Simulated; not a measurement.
Relaxed sheet of GdClF:

```yaml
crystal:
  lattice:
    - [3.59309, 0.00000, 0.00000]
    - [-1.79654, 3.11171, 0.00000]
    - [0.00000, 0.00000, 32.00000]
  periodic: [true, true, false]
  atoms:
    - { symbol: Gd, position: [0.00000, 0.00000, 0.50593] }
    - { symbol: F, position: [0.33333, 0.66667, 0.54524] }
    - { symbol: Cl, position: [0.33333, 0.66667, 0.44883] }
```

Level of theory: DFT PBE+U+D3(BJ), scalar-relativistic, plane waves, PAW. Settings: cutoff 420 eV, Γ-centred mesh 9×9×1 on the computed 3-atom cell, Gaussian smearing of 0.02 eV; U_eff Gd 6.00 eV on the f shells (Löwdin-orthogonalised atomic orbitals); collinear spin with starting moments 7.8 0.0 0.0 μB. No periodic images along c.

Atoms relax at each strain; gaps are the least on the k mesh and, where one was run, the band path; stress is positive in compression. Unstrained, the thickness is 3.085 Å; its gap was read on the k mesh alone and doesn't compare with the rows, so it is left out.

(1) How does it respond to biaxial strain?

The state reached may not be the lowest one. Spin-orbit coupling is left out, which matters for the bands of heavy elements. The sheet is a generated trial structure of the 1H type, which may not exist.

Results:

(1) 
```tsv
strain (%)	ΔE (meV/cell)	σxx (N/m)	σyy (N/m)	gap	thickness (Å)
-4	92.8	3.57	3.57	0.99 eV	3.188
-2	22.5	1.67	1.67	1.12 eV	3.135
+2	20.5	-1.43	-1.43	1.22 eV	3.039
+4	80.0	-2.67	-2.67	1.19 eV	2.996
+7	233.4	-4.21	-4.21	1.03 eV	2.939
```

The stresses at ±2 % give slopes of 77 (xx) and 77 N/m (yy), which are C11 + C12 and C22 + C12 of the sheet. The energy agrees: (ΔE₊ + ΔE₋)/(ε²·A) with A = 11.18 Å² is 154 N/m, against their sum of 155 N/m.

Wall times with 3 atoms in the input, where recorded: PBE+U+D3(BJ) cell relaxation, 27 s; PBE+U+D3(BJ) relaxation (5 runs), 38 to 68 s each. They ran on 4 threads of Arm Neoverse V1. Launch command: `dft run input.yaml --threads 4 --pin off --max-ram 10240MiB --backend cpu --events-out ev --progress --plain --runs-dir out`. Each time covers all that its run computed. The hosts were shared with other jobs. The program was a development build.
